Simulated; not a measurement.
Wanted: the native input for a run.

```yaml
Task: single point
Functional: PBEsol0
Potentials_or_basis: built-in PAW
Cutoff: "420 eV (not typed: the program's choice for these potentials)"
k_mesh: 5 × 5 × 5
Occupations: fermi-dirac, width 0.05 eV
Spin: collinear spin, ferromagnetic start
Starting_moments: "[3.0, 0.0] μB"
```

CrN:

```
Cr N
1.0
     2.60648    0.00000    0.00000
     0.00000    2.60648    0.00000
     0.00000    0.00000    2.60648
Cr N
1 1
Cartesian
  0.0000 0.0000 0.0000
  1.3032 1.3032 1.3032
```

The cell comes from a database or a generator and needn't be the stable form of this composition.

The input as run:

input

```
crystal:
  lattice:
    - [2.60647773, 0.0, 0.0]
    - [0.0, 2.60647773, 0.0]
    - [0.0, 0.0, 2.60647773]
  atoms:
    - { symbol: Cr, position: [0.0, 0.0, 0.0], spin: 3.0 }
    - { symbol: "N", position: [0.5, 0.5, 0.5] }
hamiltonian:
  xc: { exchange: pbesol, correlation: pbesol, exx: { coeff: 0.25 } }
  pseudopotentials: { kind: paw }
magnetization:
  spin_polarized: true
kpoints:
  mp_grid: { grid: [5, 5, 5] }
scf:
  occupations: { method: fermi_dirac, width: 0.05 }
output:
  forces: true
  stress: true
  eigenvalues: true
  write_density: true
  write_potential: true
  elf: true
  volumetric_format: npy
```

It gave:

| Item | Value |
| --- | --- |
| Pressure | -46.5 GPa |
| Band gap on the k mesh | none (metal or under the smearing width) |
| Net moment | 0.89 μB per cell |
| Absolute moment | 1.96 μB per cell |
| Site moments | Cr +1.27; N -0.53 μB |

Caveat: the k mesh is coarse (spacing up to 0.48 Å⁻¹), so the values aren't converged, least of all with exact exchange; the magnetic or orbital state may not be the lowest; the pressure on the cell as given is tens of GPa; the pressure holds a Pulay correction of +0.4 GPa for the finite cutoff; a cell with one magnetic atom can't hold antiferromagnetic order, which such compounds often take; the PAW data sets come from PBE, with cores solved anew for the run's functional, which leaves a small shift of forces and pressure; the thresholds are loose for stress.

It took 25 s on 1 × NVIDIA H100 80GB HBM3 with 2 threads of AMD EPYC 7R13 Processor (Zen 3) (shared host), peak memory 1.5 GiB.
